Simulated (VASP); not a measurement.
W4C3: work function with PBE

The system is W4C3, a slab with vacuum.

```
W C
1.0
     1.46139    2.53120    0.00000
    -2.92278    0.00000    0.00000
     0.00000    0.00000   30.64909
W C
4 3
Cartesian
  0.0000 0.0000 11.0462
  0.0000 0.0000 13.8495
  0.0000 0.0000 16.7045
  0.0000 0.0000 19.5065
  0.0000 1.6875 12.4058
  0.0000 1.6875 15.2773
  0.0000 1.6875 18.1482
```

The cell was built by a generator and needn't be a form met in nature.

* Program: VASP 6.6.1
* Task: work function
* Functional: PBE
* Potentials or basis: VASP PAW PBE potentials, release 64 (W_sv, C)
* Cutoff: 520 eV
* k mesh: 20 × 20 × 1
* Occupations: methfessel-paxton, width 0.1 eV
* Spin: no spin polarisation
* Dipole correction: yes
* Further INCAR settings: ALGO = Fast; EDIFF = 1e-07

* Largest force: 0.017 eV/Å
* Band gap on the k mesh: none (metal or under the smearing width)
* Work function of the upper face: 4.94 eV
* Work function of the lower face: 4.94 eV

Forces in eV/Å, atoms in the order of the input:
```
W    0.000  0.000  0.009
W    0.000  0.000 -0.003
W    0.000  0.000 -0.006
W    0.000  0.000  0.017
C    0.000  0.000  0.000
C    0.000  0.000 -0.005
C    0.000  0.000 -0.012
```

Levels at points of the mesh, in eV from the Fermi level:
| k point | band 32 | band 33 | band 34 | band 35 | band 36 | band 37 |
| --- | --- | --- | --- | --- | --- | --- |
| (0.00, 0.00, 0.00) | -0.69 | -0.69 | -0.27 | -0.27 | 0.32 | 0.43 |
| (0.50, 0.00, 0.00) | -0.74 | 0.34 | 0.42 | 1.94 | 2.03 | 2.18 |

It took 5.1 min on 2 MPI ranks on Intel(R) Xeon(R) 6975P-C (Granite Rapids), on a shared host, peak memory 0.55 GiB a rank.

The run has no spin-orbit coupling, so splittings on W are missing.
